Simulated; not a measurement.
Method: PBE, no spin polarisation; PAW, plane waves to 420 eV, 6×6×6 Γ-centred mesh, fermi-dirac occupations (width 0.1 eV), atoms fixed.

Computed maps in the lattice plane spanned by b (left to right, 7.08 Å, 21 points from zero) and c (bottom to top, 7.08 Å, 21 points from zero), 60° apart, at height 0.250 along a. The fields are smooth PAW ones with compensation charges, not the true ones near nuclei.

Valence density. Digits on a logarithmic scale: 0 up to 0.03 e/Å³, each further digit a factor of 1.6, 9 from 1.3 e/Å³ up:
```
445554210013455544444
456776531013577765444
467999753113689987544
457999975213589999754
347980996412479809864
335898897521358989975
323689997531136899975
311357887531013578875
210134565421001345654
211112333211111123333
123332111111233211111
235665310012455542100
247888641013577765310
247999974113689997531
147999996313589899752
226898998522479809964
213799998631358989975
311478998631136899975
310136777531013577765
321112444321112345654
333322122212233334444
```

Q: The cell is Rb2IrCl6. Which atoms lie within 0.2 Å of this plane, and where (fractions of b and c)?

A: Rb at (0.25, 0.25), Cl at (0.76, 0.24), Cl at (0.76, 0.76), Cl at (0.24, 0.76). The whole cell:
```xyz
9
Lattice="0.0000 5.0059 5.0059 5.0059 0.0000 5.0059 5.0059 5.0059 0.0000" Properties=species:S:1:pos:R:3 pbc="T T T"
Rb    2.5030    2.5030    2.5030
Rb    7.5089    7.5089    7.5089
Ir    0.0000    0.0000    0.0000
Cl    2.4329    5.0059    5.0059
Cl    5.0059    2.4329    5.0059
Cl    7.5790    5.0059    5.0059
Cl    5.0059    7.5790    5.0059
Cl    5.0059    5.0059    2.4329
Cl    5.0059    5.0059    7.5790
```

Origin: a known structure type with other elements, at an estimated volume, so it need not be a known compound. Caveats: many states at the Fermi level without spin polarisation, so a magnetic state may lie lower.

The run behind this (9 atoms in its input) took 1.8 min of wall time on one thread (processor not recorded). The program was a development build.
